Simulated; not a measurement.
MoSTe as a Janus 1T monolayer was relaxed with 5 functionals, cell and atoms free, the symmetry of the start kept (meshes: PBE 6×6×1, r2SCAN 12×12×1, PBEsol 12×12×1, LDA 12×12×1, HSE06 6×6×1). The structure was generated, not taken from experiment, and needn't be the ground state; spin polarisation is off.

The HSE06 result:
```cif
data_structure
_symmetry_space_group_name_H-M 'P 1'
_symmetry_Int_Tables_number 1
_cell_length_a 3.2806
_cell_length_b 3.2806
_cell_length_c 30.5503
_cell_angle_alpha 90.000
_cell_angle_beta 90.000
_cell_angle_gamma 120.000
_cell_volume 284.75
loop_
_atom_site_label
_atom_site_type_symbol
_atom_site_fract_x
_atom_site_fract_y
_atom_site_fract_z
_atom_site_occupancy
Mo1 Mo 0.00000 0.00000 0.30033 1
S1 S 0.33333 0.66667 0.34819 1
Te1 Te 0.66667 0.33333 0.23527 1
```
The sheet repeats along a and b alone.

The sheet's in-plane cell has a = 3.281 Å, b = 3.281 Å (γ = 120.0°), and its outermost atoms lie 3.45 Å apart along the normal. Around Mo lie 3 S at 2.39 Å and 3 Te at 2.75 Å; around S lie 3 Mo at 2.39 Å; around Te lie 3 Mo at 2.75 Å and 6 Te at 3.28 Å.

Question: How does the cell change with PBE?

Answer: a = 3.321 Å; the area differs by +2.5 % from HSE06's. Around Mo lie 3 S at 2.41 Å and 3 Te at 2.78 Å; around S lie 3 Mo at 2.41 Å; around Te lie 3 Mo at 2.78 Å.

Question: How does the cell change with PBEsol?

Answer: a = 3.265 Å; the area differs by -1.0 % from HSE06's. Mo is surrounded by 3 S at 2.39 Å and 3 Te at 2.76 Å; S is surrounded by 3 Mo at 2.39 Å; Te is surrounded by 3 Mo at 2.76 Å and 6 Te at 3.26 Å.
